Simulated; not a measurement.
Several occupations of a fcc lattice at one composition, 8 Rh, 8 Au. Sites, in fractions of the cell -4.000 4.000 -4.000; 4.000 4.000 4.000; 4.000 -4.000 -4.000 Å:

| cell | sites |
| --- | --- |
| all | Au (0.25 0.50 0.25), Au (0.50 0.50 0.00), Rh (0.75 0.50 0.75) |
| 1 | Au (0.00 0.00 0.00), Au (0.00 0.25 0.75), Au (0.25 0.75 0.00), Au (0.50 0.75 0.75), Au (0.75 0.00 0.25), Au (0.75 0.75 0.50), Rh (0.00 0.50 0.50), Rh (0.00 0.75 0.25), Rh (0.25 0.00 0.75), Rh (0.25 0.25 0.50), Rh (0.50 0.00 0.50), Rh (0.50 0.25 0.25), Rh (0.75 0.25 0.00) |
| 2 | Au (0.00 0.00 0.00), Au (0.00 0.50 0.50), Au (0.25 0.00 0.75), Au (0.25 0.25 0.50), Au (0.50 0.00 0.50), Au (0.75 0.25 0.00), Rh (0.00 0.25 0.75), Rh (0.00 0.75 0.25), Rh (0.25 0.75 0.00), Rh (0.50 0.25 0.25), Rh (0.50 0.75 0.75), Rh (0.75 0.00 0.25), Rh (0.75 0.75 0.50) |
| 3 | Au (0.00 0.75 0.25), Au (0.25 0.75 0.00), Au (0.50 0.00 0.50), Au (0.50 0.25 0.25), Au (0.75 0.00 0.25), Au (0.75 0.25 0.00), Rh (0.00 0.00 0.00), Rh (0.00 0.25 0.75), Rh (0.00 0.50 0.50), Rh (0.25 0.00 0.75), Rh (0.25 0.25 0.50), Rh (0.50 0.75 0.75), Rh (0.75 0.75 0.50) |

Each was relaxed without symmetry on coarser meshes and computed once more. All numbers below come from an electronic-structure code, DFT PBE, scalar-relativistic, plane waves, PAW.

Plane waves to 420 eV, a k mesh through Γ of 6×6×6 on the computed 16-atom cell and Gaussian smearing (0.10 eV); no spin polarisation.

Warren–Cowley parameters of the first shell of the sublattice with most elements (negative: unlike neighbours preferred):
| cell | Au-Rh |
| --- | --- |
| 1 | 0.00 |
| 2 | -0.17 |
| 3 | 0.00 |

Cells 1 and 3 are most likely one occupation up to symmetry.

**Question.** Which occupation is lowest in energy, and by how much?

**Answer.** Cells 1, 3 are lowest, within 8 meV/atom of each other and so too close to rank here.
| cell | E − E(lowest) (meV/atom) | V (Å³/atom) |
| --- | --- | --- |
| 1 | 0.0 | 16.06 |
| 3 | 0.0 | 16.05 |
| 2 | 35.5 | 15.94 |

The final mesh leaves forces up to 0.11 eV/Å and stresses up to 1.0 GPa: the relaxation ran on a coarser mesh, so the cell's shape, its bonds and its energy belong partly to that mesh.

Spin–orbit coupling is left out, which can shift energies with elements as heavy as these.

Cost: 6 runs of about 14 core-minutes in all (earlier runs that led there not counted), on Intel Xeon 6975P-C (Granite Rapids) (shared hosts).